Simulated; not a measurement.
# FeCl3 (ReO3-type structure)

Computed with an electronic-structure code (plane waves, PAW, 420 eV cutoff): PBE+U (U_eff = 4 eV on Fe 3d), scalar-relativistic, collinear spin, Γ-centred 6×6×3 mesh, 0.05 eV Gaussian smearing. The datasets are the program's generated set soft_2.

```xyz
8
Lattice="4.7915 0.0000 4.7915 0.0000 4.7915 4.7915 0.0000 0.0000 9.5831" Properties=species:S:1:pos:R:3 pbc="T T T"
Fe    0.0000    0.0000    0.0000
Cl    2.3958    0.0000    9.5831
Cl    0.0000    0.0000    2.3958
Cl    0.0000    2.3958    9.5831
Fe    0.0000    0.0000    4.7915
Cl    2.3958    0.0000    4.7915
Cl    0.0000    0.0000    7.1873
Cl    0.0000    2.3958    4.7915
```

This is a trial structure; measured cells of the compound in the Crystallography Open Database are in space group R-3. The ideal cubic cell shuts out tilts of the octahedra, which such structures often take.

Magnetic state: antiferromagnetic, site spin moments Fe 3.86, -3.86 μB.

The cell above was scaled in volume, and the atoms were relaxed at each volume within its symmetry. Energies are counted from the cell above.

Cell and atoms are those of this level's equilibrium.

| V (Å³/atom) | ΔE (meV/atom) | P (GPa) | gap on the mesh (eV) | largest moment (μB) |
| --- | --- | --- | --- | --- |
| 25.99 | 12.7 | 2.8 | 0.66 | 3.82 |
| 26.40 | 6.6 | 2.0 | 0.62 | 3.83 |
| 26.95 | 1.6 | 0.9 | 0.57 | 3.85 |
| 27.50 | 0.0 | 0.0 | 0.53 | 3.86 |
| 28.05 | 1.5 | -0.8 | 0.48 | 3.87 |
| 28.60 | 5.6 | -1.6 | 0.43 | 3.89 |
| 29.43 | 16.4 | -2.6 | 0.37 | 3.90 |
| 30.25 | 31.7 | -3.4 | 0.30 | 3.92 |

**Question.** What do the points give for the equilibrium volume, the bulk modulus and its pressure derivative (third-order Birch–Murnaghan)?

**Answer.** V0 = 27.50 Å³/atom, B0 = 44 GPa, B0′ = 4.6.

B0·V0 = 44.2 GPa × 27.50 Å³ = 7.58 eV/atom sets the scale: near the minimum ΔE ≈ ½ B0 V0 x², with x = V/V0 − 1, and a pressure of 0.4 GPa squeezes the volume by about 1 %. At the ends of the curve: x = −5.5 % predicts 11.5 meV/atom and the run gives 12.7; x = +10.0 % predicts 37.9 meV/atom and the run gives 31.7. The lopsidedness is anharmonic: atoms resist being pushed together more than being pulled apart.

The site moments grow with the volume, as the open shell mixes less with its neighbours.

Open d and f shells can converge to several self-consistent states; this is the one that the run reached. The program warned that the potential is rough where the density is thin (voids or gaps), so long spacings are poorly fixed. Site moments are of spin, integrated over atomic spheres.

Run times: 8 of the runs behind this (inputs of 8 atoms) needed 13 s to 2.2 min of wall time each (median 20 s), on 2 threads of Arm Neoverse V1. Launch command: `dft run input.yaml --threads 2 --pin off --max-ram 2662MiB --backend cpu --events-out ev --progress --plain --runs-dir out`. The hosts were shared, so the times are rough. The program was a development build.
